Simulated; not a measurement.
A plane-wave DFT run (scalar-relativistic PAW potentials unless the input names others): input and command.

```yaml
crystal:
  lattice:
    - [0.0, 3.3145051785, 3.3145051785]
    - [3.3145051785, 0.0, 3.3145051785]
    - [3.3145051785, 3.3145051785, 0.0]
  atoms:
    - { symbol: Zn, position: [0.0, 0.0, 0.0] }
    - { symbol: As, position: [0.5, 0.5, 0.5] }
    - { symbol: As, position: [0.25, 0.25, 0.25] }
    - { symbol: As, position: [0.75, 0.75, 0.75] }
basis:
  ecutwfc: 420
kpoints:
  mp_grid: { grid: [12, 12, 12] }
hamiltonian:
  xc: gga
scf:
  occupations: { method: gaussian, width: 0.1 }
  max_iter: 100
output:
  forces: true
  eigenvalues: true
  stress: true
relax:
  adjacent_minimum: "off"
  f_tol: 0.01
  max_steps: 80
  cell: { stress_tol: 0.05 }
```

```bash
dft run input.yaml --threads 1 --pin off --max-ram 2560MiB --backend cpu --events-out ev --progress --plain --runs-dir out
```

Problem. What is wrong with this input?

Solution. The program refuses it, because of an unknown functional (hamiltonian.xc: "pbe" → "gga"). With the sound run's settings it is accepted.

Abridged log:
```
Error: YAML parse error: error: line 16 column 7: hamiltonian.xc: unknown variant `gga`, expected one of `lda`, `lda-pw`, `pw92`, `pbe`, `pbesol`, `rpbe`, `revpbe`, `blyp`, `pbe0`, `revpbe0`, `b3lyp`, `b3lyp5`, `hse06`, `wpbeh`, `hiss`, `lc_wpbe`, `cam_b3lyp`, `hf`, `r2scan`, `r2scanh`, `r2scan0`, `r2scan50`
  --> <input>:16:7
   |
14 |   mp_grid: { grid: [12, 12, 12] }
15 | hamiltonian:
16 |   xc: gga
   |       ^ hamiltonian.xc: unknown variant `gga`, expected one of `lda`, `lda-pw`, `pw92`, `pbe`, `pbesol`, `rpbe`, `revpbe`, `blyp`, `pbe0`, `revpbe0`, `b3lyp`, `b3lyp5`, `hse06`, `wpbeh`, `hiss`, `lc_wpbe`, `cam_b3lyp`, `hf`, `r2scan`, `r2scanh`, `r2scan0`, `r2scan50`
17 | scf:
18 |   occupations: { method: gaussian, width: 0.1 }
   |
```